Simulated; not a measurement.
# La₃In: the change of pressure and energy above given cell with volume ratio

All results are calculated. Plane-wave density functional theory, PAW datasets, Gaussian smearing 0.05 eV: equation of state, the given zero-pressure cell scaled in volume with shape and atoms relaxed.

The cell before it is scaled or strained (space group Pm-3m, No. 221):
```
cell vectors (Å)
   4.9623     0.0000     0.0000
   0.0000     4.9623     0.0000
   0.0000     0.0000     4.9623
atoms (fractions of the cell vectors)
La  0.00000  0.50000  0.50000
La  0.50000  0.50000  0.00000
La  0.50000  0.00000  0.50000
In  0.00000  0.00000  0.00000
```

Settings of every row: functional BLYP; exact exchange fraction 0; fraction rule fixed; exchange screening 0 Å⁻¹; dispersion D3(BJ); spin treatment none; moment partition spheres; spin axis none; wave cutoff 420 eV; k mesh 6x6x6.

Atom hubbard u: 0 on all atoms.

Limits: no spin-orbit coupling, which matters for these elements.

```csv
row,volume ratio,V (Å³/atom),pressure (GPa),energy above given cell (meV per atom)
1,0.96,29.326,2.04,7.51
2,0.98,29.937,0.97,1.82
3,1,30.548,0.01,0
4,1.02,31.159,?,?
5,1.04,31.77,-1.65,6.52
```

Question: what pressure and energy above given cell should row 4 give?

Worked fit of pressure. Take u = (V_r/V)^(2/3) − 1 with V_r = 30.242 Å³ an atom, which is twice the finite (Eulerian) strain; such expansions in the strain, on which the Birch-Murnaghan equation of state is built, carry the rest volume and the bulk modulus. The shown rows have u = 0.02072, 0.00678, -0.00669, -0.03233. Least squares give pressure = 0.479 + 71.6 × u + 178.2 × u² GPa; a straight line predicts inner rows, each left out in turn, worse (root mean square 0.078 against 0.0053 GPa). All shown rows lie on it to the printed digit. The pressure vanishes at u = -0.0068, or V = 30.55 Å³ an atom, and there the bulk modulus with shape and atoms relaxed is B = −V dP/dV = (2/3)(1 + u) dP/du = 45.8 GPa. The withheld row has u = -0.01972, so the fit gives 0.479 + 71.6 × (-0.01972) + 178.2 × (-0.01972)² = -0.86 GPa.

The calculation gave -0.86 GPa. The fit meets it to the printed digit.

Worked fit of energy above given cell. Take u = (V_r/V)^(2/3) − 1 with V_r = 30.242 Å³ an atom, which is twice the finite (Eulerian) strain; such expansions in the strain, on which the Birch-Murnaghan equation of state is built, carry the rest volume and the bulk modulus. The shown rows have u = 0.02072, 0.00678, -0.00669, -0.03233. Least squares give energy above given cell = 0.452 + 134.28 × u + 9958.5 × u² meV per atom; a straight line predicts inner rows, each left out in turn, worse (root mean square 4.4 against 0.00088 meV per atom). All shown rows lie on it to the printed digit. Its lowest point lies at u = -0.0067, or V = 30.55 Å³ an atom, and the curvature there gives the bulk modulus with shape and atoms relaxed, B = (4/9)(1 + u)² E″(u)/V = 45.8 GPa. The withheld row has u = -0.01972, so the fit gives 0.452 + 134.28 × (-0.01972) + 9958.5 × (-0.01972)² = 1.68 meV per atom.

The calculation gave 1.68 meV per atom. The fit meets it to the printed digit.

Run times: 5 of the runs behind this (inputs of 4 atoms) needed 1.3 to 1.4 s of wall time each (median 1.4 s), on 4 threads of Arm Neoverse V2. Launch command: `dft run input.yaml --threads 4 --pin off --max-ram 6144MiB --backend cpu --events-out ev --progress --plain --runs-dir out`. The hosts were shared, and the program was a development build.
